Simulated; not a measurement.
SnS at a changed volume — S-33 NMR of the central transition

Cell: a COD entry, relaxed with PBE at fixed cell and then changed (volume scaled by 0.98, ions relaxed).

Space group Pnma (No. 62); a = 11.2440, b = 4.0228, c = 4.2135 Å.

| site | Wyckoff | site symmetry | x | y | z |
| --- | --- | --- | --- | --- | --- |
| Sn | 4c | .m. | 0.1192 | 0.2500 | 0.1082 |
| S | 4c | .m. | 0.8520 | 0.2500 | 0.4734 |

One atom of each set is listed.

The numbers come from a DFT calculation (PBE, plane waves and PAW, scalar-relativistic, 420 eV cutoff, Γ-centred 4×11×10 k-points, Fermi–Dirac smearing 0.02 eV).

S-33 has I = 3/2 and Q = -69.40 mb (Pyykkö 2018); at 21.1 T its Larmor frequency is ν₀ = 69.0 MHz. Only the quadrupole interaction is simulated: positions count from each site's isotropic chemical shift, and J coupling is left out, as are shift anisotropy and dipolar coupling, which fast spinning averages.

Simulated pattern of one S site (fast magic-angle spinning, Gaussian broadening 0.9 kHz):

(offset (kHz), height): (-19.77, 0), (-18.98, 3), (-18.18, 6), (-17.38, 6), (-16.59, 6), (-15.79, 7), (-15.00, 7), (-14.20, 7), (-13.40, 8), (-12.61, 22), (-11.81, 74), (-11.02, 69), (-10.22, 52), (-9.43, 46), (-8.63, 43), (-7.83, 42), (-7.04, 43), (-6.24, 45), (-5.45, 49), (-4.65, 57), (-3.85, 77), (-3.06, 100), (-2.26, 39), (-1.47, 2)

**Question.** Which |C_Q| and η does the pattern imply?

**Answer.** The pattern spans 16.7 kHz before broadening and its centre of gravity is at -7.64 kHz, which fixes P_Q; the places of the horns and steps fix η. That gives P_Q = 4.59 MHz, |C_Q| = 4.59 MHz and η = 0.06. The sign of C_Q can't be read from the pattern.

Without spin–orbit coupling (the program notes it for Sn) the gradients can shift by some per cent, and by up to a factor of two, as the program warns.

The relaxation (3 steps) took 1.9 min of wall time (1.9 min of CPU time) and 1.1 GiB at its peak, on 1 thread of Intel Xeon Platinum 8488C (Sapphire Rapids) (x86_64; 16 cores open to the job, memory cap 3.0 GiB, no GPU), a shared host with a load of 0.6 a core.
